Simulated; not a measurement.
What a trial cell of LiGeN relaxes into

Level of theory: DFT PBE, scalar-relativistic, plane waves, PAW. Cutoff 420 eV, Gaussian smearing, Γ-centred meshes. Cell and atoms relax first on a coarse mesh and then on a finer one. In between, the cell is made exact in the group found at 0.06 Å. In metals the finer mesh still leaves noise of several meV/atom or more. The steps can't lower the symmetry of their start. No spin polarisation.

A trial structure of LiGeN was built thus: random cell by space group and Wyckoff sites (P4/mmm, No. 123). The dimensions are guesses.

Space group P4/mmm (No. 123). a = 5.352 Å, b = 5.352 Å, c = 2.203 Å, α = 90.00°, β = 90.00°, γ = 90.00°
| atom | site | symmetry | x | y | z |
| --- | --- | --- | --- | --- | --- |
| Li | 1a | 4/mmm | 0.0000 | 0.0000 | 0.0000 |
| Ge | 1d | 4/mmm | 0.5000 | 0.5000 | 0.5000 |
| N | 1b | 4/mmm | 0.0000 | 0.0000 | 0.5000 |

Formation energies are uncorrected and refer to the elements' standard structures at the same level (N₂ as a molecule).

**Question.** Describe the relaxed structure.

**Answer.** The symmetry stays P4/mmm (No. 123). The volume per atom shrinks by 40.8 %, from 21.0 to 12.5 Å³. The shortest distance goes from 1.10 Å (Li–N) to 1.96 Å (Li–N). The ratio c/a of the conventional cell changes by a factor of 3.09. The energy falls by about 5.0 eV/atom (the start's value is from the coarse mesh). Conventional cell: a = 3.086 Å, c = 3.925 Å. Around Li lie 2 N at 1.96 Å; Ge is surrounded by 4 N at 2.18 Å; around N lie 2 Li at 1.96 Å and 4 Ge at 2.18 Å.

Space group P4/mmm (No. 123). a = 3.086 Å, b = 3.086 Å, c = 3.925 Å, α = 90.00°, β = 90.00°, γ = 90.00°
```
atom  site  symmetry       x       y       z
  Li    1a     4/mmm  0.0000  0.0000  0.0000
  Ge    1d     4/mmm  0.5000  0.5000  0.5000
   N    1b     4/mmm  0.0000  0.0000  0.5000
```

**Question.** How does it come out in energy, and is it a metal?

**Answer.**

* Formation energy: +0.18 eV/atom
* Gap on the 16×16×12 mesh of the 3-atom cell: 0 eV (a metal)

A positive value: parting into the elements would lower its energy.

The last run used Gaussian smearing of 0.10 eV. A structure relaxed within its symmetry needn't be a true minimum. In all, the 4 runs took 110 s on 1 thread of Arm Neoverse V1, on a shared host. Another cell of LiGeN relaxed alike, in P3m1, lies 0.48 eV/atom lower, so this cell isn't the stable form at this level.
